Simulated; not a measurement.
Input

```yaml
crystal:
  lattice:
    - [0.0, 1.9417054382, 1.9417054382]
    - [1.9417054382, 0.0, 1.9417054382]
    - [1.9417054382, 1.9417054382, 0.0]
  atoms:
    - { symbol: Ir, position: [0.0, 0.0, 0.0] }
hamiltonian:
  xc: revpbe0
  pseudopotentials:
    kind: paw
    paw:
      Ir: "pseudopotentials/Ir.paw"
basis:
  ecutwfc: 420
  fft_grid_basis: typed
kpoints:
  mp_grid: { grid: [7, 7, 7], shift: [0, 0, 0] }
magnetization:
  spin_polarized: false
scf:
  occupations: { method: fermi_dirac, width: 0.1 }
```

Output

```
Engine: dft, x86_64-unknown-linux-gnu
Pseudopotentials: kind: paw
Pseudopotential: Ir, paw, valence charge 17, recommended cutoff 420 eV (normal) 
Functional definition: revPBE0
  parameter a = 0.25
  parameter kappa = 1.245
  parameter beta = 0.06672455060314922
  exchange = (1 - a)*pbe_x(kappa = kappa, mu = beta*pi^2/3) + a*exact_x
  correlation = pbe_c(beta = beta)
Crystal: 1 atoms, lattice volume = 14.641 Å³
Basis set: ecut = 420 eV, 283 PW (Γ)
Bands: 13, of which v1, the nominal top of the filled ones, is band 9 counted from 1 (8 counted from 0)
Symmetry: 48 space group operations
Space group: Fm-3m (ITA 225), of the structure as read, at distance tolerance 2.4e-5 Å
k-points: 20 of 343
Non-local potential: Ir, projectors of the file, l = 0: 3, l = 1: 2, l = 2: 2, l = 3: 1
PAW form: soft (Blöchl's): semilocal exchange-correlation on the pseudo side does not see the compensation charge
PAW frozen core: Ir, regenerated for the run's functional, and the local potential with it (the file was generated under x = pbe(κ = 0.804, μ = 0.2195149727645171), c = pbe(β = 0.06672455060314922))
PAW one-centre angular grid: Ir, 590 points (default); XC on 64 Gauss nodes
Initial density: superposition of atomic densities (neutral atoms: chi_scale 0, normalization atom), corrected by the library's trained network
Initial wavefunctions: pseudopotential atomic-orbital guess
Functional: x = revpbe(κ = 1.245, μ = 0.2195149727645171), c = pbe(β = 0.06672455060314922), warm-up for x = 0.75 revpbe(κ = 1.245, μ = 0.2195149727645171) + 0.25 exact, c = pbe(β = 0.06672455060314922)
SCF iter   1: F=—  HF=-11944.961043 eV  |F-HF|=—  |Δ(HF+E_count)|=         —  Δρ=7.43e-3  dr2=2.64e-3  ethr=1.77e-3  ⟨swp⟩=6.5  Hψ=1071  notcnv=0
SCF iter   2: F=—  HF=-11944.961269 eV  |F-HF|=—  |Δ(HF+E_count)|=   2.27e-4  Δρ=3.13e-3  dr2=2.64e-4  ethr=1.55e-5  ⟨swp⟩=3.0  Hψ=544  notcnv=0
SCF iter   3: F=—  HF=-11944.961522 eV  |F-HF|=—  |Δ(HF+E_count)|=   2.53e-4  Δρ=1.27e-3  dr2=3.95e-5  ethr=1.56e-6  ⟨swp⟩=2.1  Hψ=450  notcnv=0
iter 4 solved again at ethr=1.19e-9 eV; its pass at ethr=2.32e-7 eV (dr2=2.02e-7 eV) is discarded
SCF iter   4: F=—  HF=-11944.961587 eV  |F-HF|=—  |Δ(HF+E_count)|=   6.47e-5  Δρ=8.49e-5  dr2=2.06e-7  ethr=1.19e-9  ⟨swp⟩=3.0  Hψ=1070  notcnv=0
SCF iter   5: F=—  HF=-11944.961587 eV  |F-HF|=—  |Δ(HF+E_count)|=   4.05e-7  Δρ=6.47e-6  dr2=4.40e-9  ethr=1.19e-9  ⟨swp⟩=3.0  Hψ=556  notcnv=0
SCF iter   6: F=-11944.961587 eV  HF=-11944.961587 eV  |F-HF|=1.82e-12  |Δ(HF+E_count)|=   1.44e-9  Δρ=7.77e-7  dr2=3.02e-11  ethr=2.59e-11  ⟨swp⟩=3.0  Hψ=546  notcnv=0
SCF 1 converged in 6 iterations: F = -11944.961587 eV  dr2 = 3.02e-11
Initial density: handed on by an earlier stage of this run
Initial wavefunctions: those handed on with the density
Functional: x = 0.75 revpbe(κ = 1.245, μ = 0.2195149727645171) + 0.25 exact, c = pbe(β = 0.06672455060314922)
Frozen-core exchange: fock
iter 1 solved again at ethr=2.65e-5 eV; its pass at ethr=1.00e-1 eV (dr2=4.51e-3 eV) is discarded
SCF iter   1: F=—  HF=-11941.415036 eV  |F-HF|=—  |Δ(HF+E_count)|=         —  Δρ=9.75e-3  dr2=6.62e-3  ethr=2.65e-5  ⟨swp⟩=3.7  Hψ=1118  notcnv=0
SCF iter   2: F=—  HF=-11941.413307 eV  |F-HF|=—  |Δ(HF+E_count)|=   1.73e-3  Δρ=4.00e-3  dr2=2.40e-3  ethr=2.65e-5  ⟨swp⟩=3.0  Hψ=490  notcnv=0
SCF iter   3: F=—  HF=-11941.413154 eV  |F-HF|=—  |Δ(HF+E_count)|=   1.54e-4  Δρ=1.18e-3  dr2=1.96e-3  ethr=2.47e-6  ⟨swp⟩=2.0  Hψ=438  notcnv=0
SCF iter   4: F=—  HF=-11941.413140 eV  |F-HF|=—  |Δ(HF+E_count)|=   1.39e-5  Δρ=4.53e-5  dr2=1.11e-7  ethr=2.29e-7  ⟨swp⟩=2.0  Hψ=449  notcnv=0
SCF iter   5: F=-11941.413140 eV  HF=-11941.413140 eV  |F-HF|=1.78e-8  |Δ(HF+E_count)|=   1.46e-8  Δρ=1.24e-5  dr2=2.09e-8  ethr=6.53e-10  ⟨swp⟩=3.3  Hψ=775  notcnv=0
SCF 2 converged in 5 iterations: F = -11941.413140 eV  dr2 = 2.09e-8
hybrid outer 1: dexx = +6.882e-3 eV, tail = 4.06e-3 eV
Frozen-core exchange: fock
SCF iter   1: F=—  HF=-11941.421741 eV  |F-HF|=—  |Δ(HF+E_count)|=         —  Δρ=2.55e-3  dr2=4.06e-4  ethr=1.19e-4  ⟨swp⟩=2.1  Hψ=522  notcnv=0
iter 2 solved again at ethr=3.19e-8 eV; its pass at ethr=9.76e-7 eV (dr2=5.43e-6 eV) is discarded
SCF iter   2: F=—  HF=-11941.421676 eV  |F-HF|=—  |Δ(HF+E_count)|=   6.55e-5  Δρ=4.31e-4  dr2=2.28e-4  ethr=3.19e-8  ⟨swp⟩=2.0  Hψ=876  notcnv=0
SCF iter   3: F=-11941.422434 eV  HF=-11941.422443 eV  |F-HF|=8.76e-6  |Δ(HF+E_count)|=   7.67e-4  Δρ=8.87e-4  dr2=5.03e-5  ethr=3.19e-8  ⟨swp⟩=3.1  Hψ=617  notcnv=0
SCF 3 stopped early in 3 iterations: F = -11941.422434 eV  dr2 = 5.03e-5
hybrid outer 2: dexx = +1.046e-3 eV, tail = 6.01e-4 eV, Δε = 2.50e-1 eV (about 4.45e-2 eV left of the loop's levels)
Frozen-core exchange: fock
SCF iter   1: F=—  HF=-11941.422423 eV  |F-HF|=—  |Δ(HF+E_count)|=         —  Δρ=3.89e-4  dr2=9.22e-6  ethr=3.15e-6  ⟨swp⟩=2.2  Hψ=525  notcnv=0
iter 2 solved again at ethr=7.65e-11 eV; its pass at ethr=2.42e-8 eV (dr2=1.30e-8 eV) is discarded
SCF iter   2: F=—  HF=-11941.422421 eV  |F-HF|=—  |Δ(HF+E_count)|=   1.65e-6  Δρ=1.94e-5  dr2=4.97e-6  ethr=7.65e-11  ⟨swp⟩=3.1  Hψ=1029  notcnv=0
SCF iter   3: F=—  HF=-11941.422535 eV  |F-HF|=—  |Δ(HF+E_count)|=   1.14e-4  Δρ=7.85e-5  dr2=5.18e-7  ethr=7.65e-11  ⟨swp⟩=4.1  Hψ=763  notcnv=0
SCF iter   4: F=—  HF=-11941.422535 eV  |F-HF|=—  |Δ(HF+E_count)|=   1.20e-7  Δρ=6.82e-6  dr2=1.89e-7  ethr=7.65e-11  ⟨swp⟩=3.0  Hψ=615  notcnv=0
SCF iter   5: F=-11941.422536 eV  HF=-11941.422536 eV  |F-HF|=1.42e-8  |Δ(HF+E_count)|=   7.47e-7  Δρ=2.54e-5  dr2=4.84e-8  ethr=1.18e-11  ⟨swp⟩=3.9  Hψ=681  notcnv=0  defer=1
SCF 4 converged in 5 iterations: F = -11941.422536 eV  dr2 = 4.84e-8
hybrid outer 3: dexx = +1.646e-5 eV, tail = 1.26e-7 eV, Δε = 1.04e-2 eV (about 5.68e-4 eV left of the loop's levels)
hybrid SCF converged: 3 outer / 13 inner (+6 warm-up), last move |dexx| = 1.65e-5 eV, tail = 1.26e-7 eV
Stability not checked: this state was not tested for a lower state beside it, because the functional holds exact exchange (a hybrid, or Hartree-Fock), whose exchange loop this test does not read (fock_operator; see scf.lower_state_search)
Free energy (F): -11941.422536 eV
Frozen-core exchange: fock
Harris-Foulkes:  -11941.422536 eV  (|F-HF|=1.42e-8)
Internal energy: -11941.417159 eV  (E = F + TS)
E sigma→0 (E₀):  -11941.419848 eV
Entropy (-TS):   -0.005376 eV (-5.376 meV/atom)
Fermi energy:    24.192506 eV
--- Per-component energies (eV) ---
  E_band       = -142.575102
  E_kinetic    = 621.181974
  E_local      = -1099.548126  (includes V_loc(G=0)·N_el)
  E_nonlocal   = 72.819367
  E_hartree    = 419.062401
  E_xc         = -206.320387
  E_vxc        = -230.684812  (∫ρ·V_xc dr)
  E_exx        = -63.839497  (= α·E_x^exact, valence–valence)
  E_paw        = -9225.946357  (= ΣΔE_a)
  E_vpaw       = -216.793045  (= ΣTr[D̂ρ^β])
  E_aug_tail   = 0.000059  (compensation charges beyond the density's cutoff)
  E_ewald      = -2456.589435
  E_core_change = -2.237159  (= ΣΔE_core)
  E_smearing   = -0.005376  (= −TS)
  E_closure    = -0.000000  (closes the sum)
  Σ components = -11941.422536   (vs F -11941.422536, Δ=0.00e0)
--- Band table (eV; the first three rows and the last of 20) ---
  k-point 0: bands = ["-73.0986", "-28.1905", "-28.1905", "-28.1905", "12.1793", "19.7124", "19.7124", "19.7124", "22.2201", "22.2201", "39.4407"]
  k-point 1: bands = ["-73.0858", "-28.3570", "-28.2151", "-28.2151", "13.1139", "19.3170", "20.0632", "20.0632", "22.1057", "22.1057", "40.8393"]
  k-point 2: bands = ["-73.0558", "-28.7179", "-28.2677", "-28.2677", "14.9149", "19.6002", "19.9992", "19.9992", "23.2142", "23.2142", "38.3039"]
  k-point 19: bands = ["-73.0073", "-28.7930", "-28.7403", "-28.4779", "17.0741", "18.0744", "19.5305", "22.0641", "26.0901", "32.1517", "34.4359"]
  guard bands above this table: 2 of the run's 13 bands. The solve was not asked for them (output.publish_guard_bands: true or output.eigenvalues: true publishes all)
```

The run behind this took 5.2 s of wall time on 4 threads (processor not recorded). The program was a development build.
